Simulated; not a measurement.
# Run, SrCrO3

Input file of the program:

```yaml
crystal:
  lattice:
    - [3.76311117, 0.0, 0.0]
    - [0.0, 3.76311117, 0.0]
    - [0.0, 0.0, 3.76311117]
  atoms:
    - { symbol: Cr, position: [0.0, 0.0, 0.0], spin: 2.0 }
    - { symbol: O, position: [0.5, 0.0, 0.0] }
    - { symbol: O, position: [0.0, 0.5, 0.0] }
    - { symbol: O, position: [0.0, 0.0, 0.5] }
    - { symbol: Sr, position: [0.5, 0.5, 0.5] }
kpoints:
  mp_grid: { grid: [5, 5, 5], shift: [0.0, 0.0, 0.0] }
  band_path:
    path:
      - [0.0, 0.0, 0.0]
      - [0.0, 0.5, 0.0]
      - [0.5, 0.5, 0.0]
      - [0.0, 0.0, 0.0]
      - [0.5, 0.5, 0.5]
      - [0.0, 0.5, 0.0]
    npoints: 10
magnetization:
  spin_polarized: true
scf:
  occupations: { method: fermi_dirac, width: 0.0617 }
  lower_state_search: "off"
  max_iter: 200
hamiltonian:
  pseudopotentials: { kind: paw }
  xc: pbe
  hubbard:
    projectors: all-electron-ortho-atomic
    sites: [{ species: Cr, l: d, u_eff: 6.19 }]
basis:
  ecutwfc: 420
  fft_grid_basis: typed
output:
  forces: true
  stress: true
  eigenvalues: true
  bader: true
  populations: true
  elf: true
  write_potential: true
  volumetric_format: npy
  dos:
    e_range: [-12, 8]
    de: 0.05
    projected: { site_lists: { Cr: [Cr], O: [O], Sr: [Sr] } }
checkpoint:
  read: saved_state
```

The saved state is an earlier solution for the same cell, perhaps on another mesh. Magnetic state (reached from a saved solution, and it need not be the lowest): Cr1 up.

Output (shortened):

```
Cr: projections on atomic orbitals take those of the free atom [Ne] 3s2 3p6 3d5 4s1, of charge +0.00 (hamiltonian.pseudopotentials.projection_atoms); the dataset's partial waves leave at most 7.0e-7 of an orbital's norm unspanned inside its sphere
O: projections on atomic orbitals take those of the free atom [He] 2s2 2p4, of charge +0.00 (hamiltonian.pseudopotentials.projection_atoms); the dataset's partial waves leave at most 1.9e-8 of an orbital's norm unspanned inside its sphere
Sr: projections on atomic orbitals take those of the free atom [Ar 3d10] 4s2 4p6 5s2, of charge +0.00 (hamiltonian.pseudopotentials.projection_atoms); the dataset's partial waves leave at most 2.8e-6 of an orbital's norm unspanned inside its sphere
Pseudopotentials: kind: paw
Pseudopotential: Cr, paw, valence charge 14, recommended cutoff 420 eV (normal), Cr.paw
Pseudopotential: O, paw, valence charge 6, recommended cutoff 420 eV (normal), O.paw
Pseudopotential: Sr, paw, valence charge 10, recommended cutoff 420 eV (normal), Sr.paw
Functional definition: PBE
  exchange = pbe_x(kappa = kappa, mu = beta*pi^2/3)
  correlation = pbe_c(beta = beta)
Crystal: 5 atoms, lattice volume = 53.289 Å³
Basis set: ecut = 420 eV, 1021 PW (Γ), exchange–correlation on 54×54×54 points (8 copies of the dense FFT grid, shifted against one another)
Bands: 27, of which v1, the nominal top of the filled ones, is band 21 counted from 1 (20 counted from 0)
Symmetry: 48 space group operations
Space group: Pm-3m (ITA 221), of the structure as read, at distance tolerance 3.8e-5 Å
Magnetic group: BNS 221.92 (UNI 1594), of the structure as read, at distance tolerance 3.8e-5 Å
k-points: 10 of 125
Initial density: read from a saved state, or passed on in memory by an earlier SCF of this step, an earlier step, the calling program or the single point that the run made first
Starting moments: Σ|m| = 2 μB on 1 of 5 sites; this step starts from the density that it was given
Functional: x = pbe(κ = 0.804, μ = 0.2195), c = pbe(β = 0.0667)
SCF iter   1: F=—  Δρ=4.47e-3  dr2=1.71e-3  dr2_m=2.19e-3  M=2.000 μB ∫|m|=3.113 μB
SCF iter   2: F=—  Δρ=2.68e-3  dr2=8.78e-4  dr2_m=2.37e-5  M=2.000 μB ∫|m|=3.111 μB
SCF iter   3: F=—  Δρ=9.76e-5  dr2=9.97e-6  dr2_m=2.33e-7  M=2.000 μB ∫|m|=3.111 μB
SCF iter   4: F=—  Δρ=6.45e-5  dr2=5.22e-6  dr2_m=2.21e-7  M=2.000 μB ∫|m|=3.112 μB
SCF iter   5: F=—  Δρ=3.03e-5  dr2=8.94e-7  dr2_m=8.90e-8  M=2.000 μB ∫|m|=3.112 μB
SCF iter   6: F=—  Δρ=1.39e-5  dr2=1.65e-7  dr2_m=1.25e-8  M=2.000 μB ∫|m|=3.112 μB
SCF iter   7: F=—  Δρ=1.14e-5  dr2=5.24e-8  dr2_m=1.17e-8  M=2.000 μB ∫|m|=3.113 μB
SCF iter   8: F=—  Δρ=9.74e-6  dr2=3.09e-8  dr2_m=1.80e-8  M=2.000 μB ∫|m|=3.113 μB
SCF iter   9: F=-8623.2581 eV  Δρ=4.56e-6  dr2=2.73e-9  dr2_m=7.26e-9  M=2.000 μB ∫|m|=3.113 μB
Magnetization: 2.0003 μB (22.0001 up, 19.9999 down)
Absolute magnetization: 3.1121 μB (∫|ρ↑−ρ↓|, with the PAW one-centre terms)
Spin contamination: 0.4047 ħ² per cell (⟨S²⟩ above its minimum at these occupations)
Per-site moments (μB) at R_I (Å): [(2.0434, 0.7761), (-0.1662, 0.7761), (-0.1662, 0.7761), (-0.1662, 0.7761), (0.0010, 1.0976)]
Free energy (F): -8623.2581 eV
Harris-Foulkes:  -8623.2581 eV  (|F-HF|=1.92e-9)
Internal energy: -8623.2021 eV  (E = F + TS)
E sigma→0 (E₀):  -8623.2301 eV
Entropy (-TS):   -0.0559 eV (-11.183 meV/atom)
Fermi energy:    11.5483 eV
--- Per-component energies (eV) ---
  E_band       = -228.7458
  E_kinetic    = 1121.0838
  E_local      = -3072.1029  (includes V_loc(G=0)·N_el)
  E_nonlocal   = 424.6500
  E_hartree    = 1156.3866
  E_xc         = -538.0550
  E_vxc        = -627.7258  (∫ρ·V_xc dr)
  E_hubbard    = 4.4824  (on-site DFT+U / exact-exchange correction)
  E_vhub       = -4.3967  (the Hubbard potential's part of the band-sum identity)
  E_paw        = -4362.4660  (= ΣΔE_a)
  E_vpaw       = -383.0362  (= ΣTr[D̂ρ^β])
  E_aug_tail   = 0.0079  (compensation charges beyond the density's cutoff)
  E_ewald      = -3357.1889
  E_smearing   = -0.0559  (= −TS)
--- Stress (GPa, compression-positive) ---
       21.2037       0.0000       0.0000
        0.0000      21.2037       0.0000
        0.0000       0.0000      21.2037
  P = ⅓ Tr σ = 21.2037 GPa (212.037 kbar)
--- Bader charges: 5 sites ---
  site symbol  charge [e]  shift [e]    m [muB]
     0     Cr      2.0035     0.0047     2.4097
     1      O     -1.1911     0.0016    -0.1397
     2      O     -1.1911     0.0016    -0.1397
     3      O     -1.1911     0.0016    -0.1397
     4     Sr      1.5699     0.0000     0.0096
```

Total energies depend on the potentials used, so only differences within one code and one set of settings carry meaning.

Origin: a known structure type with other elements, at an estimated volume, so it need not be a known compound. Caveats: the k mesh is coarse if the cell is a metal; atoms or cell far from equilibrium.

Time and hardware: the run behind this (5 atoms in its input) needed 42 s of wall time on one thread (processor not recorded). The program was a development build.
